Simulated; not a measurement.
Energy ranking of AlGeIr3 structures

These are results of DFT PBE, scalar-relativistic, plane waves, PAW, not measurements. Settings: cutoff 420 eV, Γ-centred meshes spaced at most about 0.3 Å⁻¹, and about 0.25 Å⁻¹ or finer for metals (2π included), Gaussian smearing. Cells run with spin keep no moment; the others have no spin polarisation.

Energies over the elements count from the elements' standard structures at the same level, with no fitted energy shifts.

Temperature and zero-point effects are left out. Only the structures computed here compete, so a lower one can exist. Spin–orbit coupling, which can matter for Ir, is left out.

Invented guesses were relaxed alike, and ends that match in structure were merged. ΔE counts from the first row. Coordination counts Al or Ir atoms around Ge (for each partner element, those within 1.25 times its shortest distance or 1.15 times the sum of covalent radii, where it is the nearest in units of that sum or under 1.3; a plus sign parts groups by distance over the sum of covalent radii; the shortest distance is added where it exceeds 1.18 times the sum of covalent radii). The ends were matched against large subsets of the Crystallography Open Database and the Materials Project, so a missing match doesn't prove that a structure is unreported.

```json
{"#": "1", "reached from": "GaNi3As type (P-6m2)", "type and space group": "P-6m2 (No. 187)", "atoms": "5", "Å³/atom": "16.2", "coordination": "Ge 3+6", "ΔE (meV/atom)": "0", "gap on mesh (eV)": "0.00", "in databases": "no match"}
{"#": "2", "reached from": "RbBiO3 type (Pm-3m)", "type and space group": "antiperovskite, Pm-3m (No. 221)", "atoms": "5", "Å³/atom": "18.4", "coordination": "Ge 6", "ΔE (meV/atom)": "1058", "gap on mesh (eV)": "0.00", "in databases": "no match"}
{"#": "3", "reached from": "random cell", "type and space group": "P6/mmm (No. 191)", "atoms": "5", "Å³/atom": "23.1", "coordination": "Ge 8", "ΔE (meV/atom)": "1139", "gap on mesh (eV)": "0.00", "in databases": "no match"}
{"#": "4", "reached from": "CdNi3N type (Pm-3m)", "type and space group": "antiperovskite, Pm-3m (No. 221)", "atoms": "5", "Å³/atom": "18.2", "coordination": "Ge 12 from 3.2 Å", "ΔE (meV/atom)": "1198", "gap on mesh (eV)": "0.00", "in databases": "no match"}
```

The lowest: Space group P-6m2 (No. 187), hexagonal, a = 4.184 Å, c = 5.354 Å. Around Al lie 8 Ir at 2.68–2.72 Å; Ge is surrounded by 3 Ir at 2.42 Å and 6 Ir at 2.80 Å; Ir on a site of symmetry 3m has 1 Ir at 2.52 Å, 3 Al at 2.72 Å, 3 Ge at 2.80 Å and 4 Ir at 2.80–2.83 Å; Ir on a site of symmetry -6m2 is surrounded by 3 Ge at 2.42 Å, 2 Al at 2.68 Å and 6 Ir at 2.80 Å. Its energy over the elements is −0.14 eV/atom. It lies below the elements, which doesn't yet make it stable against other compounds or structures. An observed structure of this formula, if there is one, may be missing.

```
Al Ge Ir
1.0
     4.18374    0.00000    0.00000
    -2.09187    3.62322    0.00000
     0.00000    0.00000    5.35352
Al Ge Ir
1 1 3
Direct
  0.66667 0.33333 0.00000
  0.33333 0.66667 0.50000
  0.00000 0.00000 0.76441
  0.00000 0.00000 0.23559
  0.66667 0.33333 0.50000
```

The second: Space group Pm-3m (No. 221), cubic, a = 4.517 Å. Al has 12 Ir at 3.19 Å; around Ge lie 6 Ir at 2.26 Å; Ir is surrounded by 2 Ge at 2.26 Å, 4 Al at 3.19 Å and 8 Ir at 3.19 Å. Counting Al or Ir atoms around Ge, the first has Ge 3+6 and the second has Ge 6. Cells relaxed within their symmetry can be saddle points. Some types were kept out of the candidates beforehand, so the set may lack a known form.
